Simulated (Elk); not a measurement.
**A metal with nuclear charge 55.00 (Cs)**

Elk 11.2.3 (with local patches), all-electron APW+lo, PBE, scalar-relativistic bands, R·Kmax = 7.5, lmax = 8, energies extrapolated to zero smearing, Fermi–Dirac smearing of 0.082 eV, spheres of 2.60 bohr, meshes bcc 9×9×9, fcc 9×9×9, hcp 8×8×5; all structures at 116.55 Å³/atom, hcp at c/a = 1.62. For eight real non-magnetic metals such differences agreed with a second LAPW code within 2 meV/atom on the same meshes, but the meshes themselves leave up to 10 meV/atom. N(EF) comes from the interpolated density of states. The volume was set, not relaxed.

Question: Which structure is lowest at this volume?

Answer: fcc, 0 meV/atom below bcc, too close to call on these meshes:

```tsv
structure	E − E(bcc, no spin) (meV/atom)	N(EF), interpolated DOS (states/eV/atom)
bcc	0.0	1.34
fcc	-0.3	1.34
hcp	2.7	1.29
```

Time and hardware: 3 timed runs behind this needed 20 to 69 s of wall time each, on one thread of Arm Neoverse V2. Launch command: `OMP_NUM_THREADS=1 elk`. The hosts were shared, so the times are rough.
